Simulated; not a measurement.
ThRh₂Si₂ in the ThCr2Si2-type structure

The computed numbers are results of PBE, scalar-relativistic (no spin polarisation) in a plane-wave PAW code at 420 eV, Γ-centred 10×10×10 mesh, 0.05 eV Gaussian smearing. The datasets are the program's generated set soft_2.

Space group I4/mmm (No. 139). a = 4.116 Å, b = 4.116 Å, c = 10.166 Å, α = 90.00°, β = 90.00°, γ = 90.00°
```csv
atom,site,symmetry,x,y,z
Th,2a,4/mmm,0.0000,0.0000,0.0000
Rh,4d,-4m2,0.0000,0.5000,0.2500
Si,4e,4mm,0.0000,0.0000,0.3787
```

The start was a prototype's sites filled with these elements; the Crystallography Open Database holds the compound in this structure.

**Question.** Which orbitals carry the states at the Fermi level, and how many states are there?

**Answer.** Within 0.1 eV of it: Rh 4d 43 %, Th 6d 24 %, Si 3p 18 % (shares among the projected shells). The density of states at the Fermi level is about 2.8 states/eV per cell, averaged over 0.3 eV.

Density of states (tetrahedra, averaged over 0.5 eV; states/eV per cell of 5 atoms; energy in eV from the Fermi level; projections on Löwdin-orthogonalised atomic orbitals, summed over sites):

```tsv
E	total	Rh 4d	Th 5f	Si 3p	Th 6d	Si 3s
-6.10	0.2	0.1	0.0	0.1	0.0	0.0
-5.60	2.3	0.9	0.0	0.8	0.2	0.0
-5.10	3.6	1.6	0.0	1.2	0.2	0.0
-4.60	3.9	2.4	0.0	1.0	0.3	0.0
-4.10	5.8	3.7	0.1	1.3	0.5	0.0
-3.60	7.3	4.9	0.1	1.4	0.5	0.1
-3.10	6.0	4.3	0.1	0.9	0.4	0.1
-2.60	6.1	4.8	0.1	0.6	0.3	0.1
-2.10	6.0	4.8	0.1	0.5	0.2	0.1
-1.60	3.5	2.1	0.1	0.5	0.5	0.1
-1.10	2.6	1.0	0.1	0.7	0.6	0.1
-0.60	2.8	0.9	0.2	0.7	0.8	0.1
-0.10	2.6	1.0	0.2	0.5	0.7	0.0
0.40	3.7	1.6	0.4	0.7	0.6	0.0
0.90	2.2	0.7	0.5	0.4	0.5	0.1
1.40	3.3	0.5	1.4	0.3	0.7	0.1
1.90	5.7	0.4	4.1	0.3	0.5	0.1
2.40	13.3	0.4	11.3	0.3	0.9	0.1
2.90	6.5	0.3	5.1	0.2	0.8	0.0
3.40	1.5	0.1	0.6	0.1	0.4	0.2
3.90	4.3	0.3	1.3	0.5	1.3	0.6
```

Spin–orbit coupling, which matters for such heavy elements, is left out.

Run time: the PBE single point behind this (5 atoms in its input) took 37 s on 4 threads of Arm Neoverse V1, with a peak memory of 0.93 GiB. Launch command: `dft run input.yaml --threads 4 --pin off --max-ram 8192MiB --backend cpu --events-out ev --progress --plain --runs-dir out`. The host was shared with other jobs. The program was a development build.
